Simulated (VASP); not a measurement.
Input of a VASP 6.6.1 run:

The input INCAR:

```
PREC     = Accurate       # precision mode
ENCUT    = 520            # plane-wave cutoff, eV
EDIFF    = 1E-6           # SCF threshold, eV
ISMEAR   = 0              # smearing method
SIGMA    = 0.04           # smearing width, eV
LREAL    = False          # projectors in reciprocal space
LASPH    = True           # aspherical terms in the spheres
NELM     = 100            # most SCF steps
ALGO     = Normal         # electronic algorithm
ISIF     = 2              # what is computed and relaxed
LWAVE    = False          # write WAVECAR
LCHARG   = False          # write CHGCAR
LDIPOL   = True         
IDIPOL   = 3            
DIPOL    = 0.5 0.5 0.346
GGA      = PE             # functional
IVDW     = 12             # dispersion correction
NBANDS   = 19             # bands
```

KPOINTS

```
Automatic mesh
0
Gamma
  12 12 1
```

Contents of POSCAR:

```
ZrSe2
1.0
    3.8141026579      0.0000000000      0.0000000000
   -1.9070513289      3.3031097944      0.0000000000
    0.0000000000      0.0000000000     26.5600000000
Se Zr
2 1
Direct
    0.3333333333      0.6666666667      0.2875313962
    0.6666666667      0.3333333333      0.4053610298
    0.0000000000      0.0000000000      0.3464893101
```

Potentials or basis: VASP PAW PBE potentials, release 64 (Se, Zr_sv).

Command:

```bash
$ cat potpaw_PBE.64/Se/POTCAR potpaw_PBE.64/Zr_sv/POTCAR > POTCAR
$ mpirun -np 1 vasp_std > vasp.out
```

Question: Estimate the largest force.

Answer: 0.046 eV/Å.

Question: Estimate the dispersion energy per atom.

Answer: -0.266 eV.

Question: What does it give for the band gap on the k mesh?

Answer: 0.58 eV, indirect (least direct gap 1.14 eV).

Forces in eV/Å, atoms in the order of the input:
```
Se   0.000  0.000 -0.031
Se   0.000  0.000  0.046
Zr   0.000  0.000 -0.015
```

Expect the measured gap to be larger: semilocal functionals such as PBE lack the derivative discontinuity.

Time and hardware: the PBE+D3(BJ) single point behind this (3 atoms in its input) needed 1.9 min on one MPI rank of Intel Xeon Platinum 8488C (Sapphire Rapids). The host was shared with other jobs, which can slow a run.
